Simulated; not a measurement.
Method: DFT PBE, scalar-relativistic, plane waves, PAW. All cells share a 420 eV cutoff and Γ-centred k meshes spaced at most about 0.3 Å⁻¹ (about 0.25 or finer for metals, 2π included). No spin polarisation.

Each guess is relaxed in cell and atoms at zero pressure, on a coarse mesh first where it starts far from rest and then on a converged one. The steps can't lower the symmetry of the start, but it can rise. Energies are static (0 K, no zero-point motion).

Two unrelaxed guesses for Zn3Cd2O5:

A.

Space group I-4m2 (No. 119). a = 3.386 Å, b = 3.386 Å, c = 23.945 Å, α = 90.00°, β = 90.00°, γ = 90.00°
```json
{"atom": "Zn", "site": "2a", "symmetry": "-4m2", "x": "0.0000", "y": "0.0000", "z": "0.0000"}
{"atom": "Zn", "site": "4e", "symmetry": "2mm.", "x": "0.5000", "y": "0.5000", "z": "0.1000"}
{"atom": "Cd", "site": "4e", "symmetry": "2mm.", "x": "0.0000", "y": "0.0000", "z": "0.2000"}
{"atom": "O", "site": "4f", "symmetry": "2mm.", "x": "0.0000", "y": "0.5000", "z": "0.0500"}
{"atom": "O", "site": "4f", "symmetry": "2mm.", "x": "0.5000", "y": "0.0000", "z": "0.1500"}
{"atom": "O", "site": "2c", "symmetry": "-4m2", "x": "0.0000", "y": "0.5000", "z": "0.2500"}
```

B.

Space group I4/mmm (No. 139). a = 3.386 Å, b = 3.386 Å, c = 23.945 Å, α = 90.00°, β = 90.00°, γ = 90.00°
| atom | site | symmetry | x | y | z |
| --- | --- | --- | --- | --- | --- |
| Zn | 4e | 4mm | 0.5000 | 0.5000 | 0.1000 |
| Zn | 2a | 4/mmm | 0.0000 | 0.0000 | 0.0000 |
| Cd | 4e | 4mm | 0.5000 | 0.5000 | 0.3000 |
| O | 4e | 4mm | 0.5000 | 0.5000 | 0.2000 |
| O | 4e | 4mm | 0.0000 | 0.0000 | 0.1000 |
| O | 2b | 4/mmm | 0.5000 | 0.5000 | 0.0000 |

Question: Do they relax into the same structure? If not, which is lower?

Answer: No. A ends lower, by 110 meV/atom. A: I-4m2 at 13.7 Å³/atom → I-4m2 at 14.0 Å³/atom; B: I4/mmm at 13.7 Å³/atom → I4/mmm at 11.7 Å³/atom. Counting O atoms around Cd and Zn (those within 1.25 times the shortest such distance or 1.15 times the sum of covalent radii, 1.27 where that leaves under three; a plus sign parts nearer from farther groups; a slash parts the counts of unlike sites), the end of A has Zn 4, Cd 4 and the end of B has Zn 2+4/6, Cd 5+1. End of A. Conventional cell: a = 3.384 Å, c = 24.413 Å. Zn on a site of symmetry -4m2 has 4 O at 2.01 Å; Cd is surrounded by 4 O at 2.21 Å; O on a site of symmetry 2mm has 4 Zn at 2.01 Å; 3 more sites not described. End of B. Conventional cell: a = 3.245 Å, c = 22.171 Å. Zn on a site of symmetry 4mm has 1 O at 2.04 Å and 5 O at 2.18–2.29 Å; Cd has 5 O at 2.30–2.31 Å and 1 O at 2.54 Å; O on a site of symmetry 4mm has 1 Zn at 2.18 Å, 4 Cd at 2.30 Å and 1 Cd at 2.54 Å; 3 more sites not described.

Cells without such a test can be saddle points. Shaken at random and relaxed again, the end of B falls into a cell with Zn and Cd ordered on zinc blende sites, space group Imm2 (No. 44), 108 meV/atom lower, so it is a saddle point or a shallow minimum.
